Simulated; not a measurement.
A relaxed cell of HfSn3Se8 is given with its symmetry left out. The cell was found from a structure generator's guess, not taken from experiment.

Computed with DFT PBE, scalar-relativistic, plane waves, PAW. Cutoff 420 eV, Γ-centred mesh, Gaussian smearing, no spin polarisation.

```
Hf Sn Se
1.0
     7.84342   -1.92070    0.00000
     7.84342    1.92070    0.00000
    -5.94506    0.00000   12.02297
Hf Sn Se
1 3 8
Direct
  0.00000 0.00000 0.00000
  0.50337 0.50337 0.75253
  0.00000 0.00000 0.50000
  0.49663 0.49663 0.24747
  0.88528 0.88528 0.10487
  0.38861 0.38861 0.86261
  0.88885 0.88885 0.61180
  0.38528 0.38528 0.35920
  0.11472 0.11472 0.89513
  0.61472 0.61472 0.64080
  0.11115 0.11115 0.38820
  0.61139 0.61139 0.13739
```

Formation energies are uncorrected and refer to the elements' standard structures at the same level. The references include grey tin.

Question: What space group does it have?

Answer: C2/m (No. 12), with Hf and Sn ordered on cadmium iodide sites. Conventional cell: a = 15.687 Å, b = 3.841 Å, c = 13.413 Å, β = 116.3°. Around Hf lie 6 Se at 2.70–2.73 Å; around Sn on a site of symmetry m lie 6 Se at 2.73–2.79 Å; around Sn on a site of symmetry 2/m lie 6 Se at 2.74–2.76 Å; around Se on its first site lie 2 Sn at 2.73 Å and 1 Hf at 2.73 Å; 3 more sites not described.

Question: How far does it lie from the elements in energy?

Answer: −0.564 eV/atom. It lies below the elements, which doesn't yet make it stable against other compounds or structures.

Question: Is it a metal?

Answer: No, the gap on the 10×10×4 mesh is 0.07 eV.

The last run used a 10×10×4 mesh (in the run's order of axes) for its 12-atom cell and Gaussian smearing of 0.01 eV. No dispersion correction is applied, so the spacing and binding between layers, chains or molecules are poorly described. These runs have no spin–orbit coupling, which can matter for Hf. The reference form of Se is held partly by dispersion forces, which this level lacks. Small gaps are read on the mesh alone, and bands can cross between its points. A structure relaxed within its symmetry needn't be a true minimum.

Wall times with 12 atoms in the input, where recorded: PBE single point, 41 s; PBE cell relaxation (2 runs), 5.6 to 29 min each. They ran on 4 threads of Intel Xeon at 2.5 GHz (Skylake/Cascade Lake). Launch command: `dft run input.yaml --threads 4 --pin off --max-ram 8192MiB --backend cpu --events-out ev --progress --plain --runs-dir out`. Each time covers all that its run computed. The hosts were shared with other jobs. The program was a development build.
